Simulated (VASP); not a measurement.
The system is NbRu.

```
Ru Nb
1.0
     4.03689    0.00000    0.00000
     0.00000    4.03689    0.00000
     0.00000    0.00000    3.87249
Ru Nb
2 2
Cartesian
  0.0000 0.0000 0.0000
  2.0184 2.0184 0.0000
  0.0000 2.0184 1.9362
  2.0184 0.0000 1.9362
```

The cell was built by a generator and needn't be a form met in nature.

| Quantity | Value |
| --- | --- |
| Program | VASP 6.6.1 |
| Task | relaxation of cell and atoms |
| Functional | PBE |
| Potentials or basis | VASP PAW PBE potentials, release 64 (Ru_pv, Nb_sv) |
| Cutoff | 600 eV |
| k mesh | 8 × 8 × 8 |
| Occupations | fermi-dirac, width 0.1 eV |
| Spin | no spin polarisation |

At the start: pressure 2.1 GPa; volume 15.78 Å³/atom.

Task: Where does the relaxation end?

Result: Over 10 steps the energy falls by 104.5 meV/atom and the volume is 15.97 Å³/atom (+1.2 %); space group P4/mmm (No. 123, to 0.05 Å).

Step by step:
| step | energy change (eV) | largest force (eV/Å) | pressure (GPa) | volume (Å³) |
| --- | --- | --- | --- | --- |
| 1 | 0.0000 | 0.0000 | 2.06 | 63.11 |
| 2 | -0.1149 | 0.0000 | -3.90 | 64.93 |
| 3 | -0.1837 | 0.0000 | -9.58 | 66.89 |
| 4 | -0.2193 | 0.0000 | -9.52 | 66.85 |
| 5 | -0.3050 | 0.0000 | -9.13 | 66.69 |
| 6 | -0.3420 | 0.0000 | -7.67 | 66.18 |
| 7 | -0.3496 | 0.0000 | -8.30 | 66.38 |
| 8 | -0.3894 | 0.0000 | -5.47 | 65.48 |
| 9 | -0.4178 | 0.0000 | -0.26 | 63.96 |
| 10 | -0.4179 | 0.0000 | 0.03 | 63.88 |

Final structure:
```
CELL_PARAMETERS angstrom
4.32760 0.00000 0.00000
0.00000 4.32760 0.00000
0.00000 0.00000 3.41082
ATOMIC_POSITIONS crystal
Ru 0.00000 0.00000 0.00000
Ru 0.50000 0.50000 0.00000
Nb 0.00000 0.50000 0.50000
Nb 0.50000 0.00000 0.50000
```

The PBE cell relaxation behind this (4 atoms in its input) took 29 min of wall time on one MPI rank of Intel Xeon Platinum 8488C (Sapphire Rapids). Launch command: `mpirun -np 1 vasp_std > vasp.out`. The host was shared with other jobs, which can slow a run.
